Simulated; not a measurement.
**Relaxing ZnGeAs2**

All numbers below come from DFT PBE, scalar-relativistic, plane waves, PAW. Cutoff 420 eV, Γ-centred k mesh, Gaussian smearing, no spin polarisation in the final step.

ZnGeAs2 was placed on the layered alpha-NaFeO2 structure type (R-3m, No. 166), with Zn in place of Na, Ge in place of Fe, As in place of O, at a guessed volume.

```
Zn Ge As
1.0
     1.97085    1.13787    6.93528
    -1.97085    1.13787    6.93528
     0.00000   -2.27574    6.93528
Zn Ge As
1 1 2
Direct
  0.00000 0.00000 0.00000
  0.50000 0.50000 0.50000
  0.22200 0.22200 0.22200
  0.77800 0.77800 0.77800
```

Cell and atoms relax at zero pressure; the relaxation can't lower the symmetry of the start. After a coarse first stage the cell is made exact in the group found at 0.06 Å.

Formation energies are uncorrected and refer to the elements' standard structures at the same level.

Q: Which crystal results?

A: It keeps R-3m (No. 166). The result still has the layered alpha-NaFeO2 structure. Conventional cell: a = 3.795 Å, c = 18.529 Å. Zn is coordinated by 6 As at 2.67 Å; Ge is coordinated by 6 As at 2.70 Å; As is coordinated by 3 Zn at 2.67 Å and 3 Ge at 2.70 Å.

```cif
data_structure
_symmetry_space_group_name_H-M 'R-3m:H'
_symmetry_Int_Tables_number 166
_cell_length_a 3.7948
_cell_length_b 3.7948
_cell_length_c 18.5287
_cell_angle_alpha 90.000
_cell_angle_beta 90.000
_cell_angle_gamma 120.000
_cell_volume 231.07
loop_
_atom_site_label
_atom_site_type_symbol
_atom_site_symmetry_multiplicity
_atom_site_Wyckoff_symbol
_atom_site_fract_x
_atom_site_fract_y
_atom_site_fract_z
_atom_site_occupancy
Zn1 Zn 3 a 0.00000 0.00000 0.00000 1
Ge1 Ge 3 b 0.66667 0.33333 0.83333 1
As1 As 6 c 0.33333 0.66667 0.91810 1
```

Q: What are its volume, energy, density and gap?

A: The volume per atom is 19.26 Å³ and the density is 6.21 g/cm³. The energy over the elements is 0.09 eV/atom and the gap on the 12×12×12 mesh is 0 eV (a metal).

The final run used a 12×12×12 mesh on its 4-atom cell and 0.10 eV smearing. For metals, differences of a few meV/atom aren't resolved. Symmetry constrained the relaxation, so the result can be a saddle point. The steps took of the order of 4 core-minutes in all.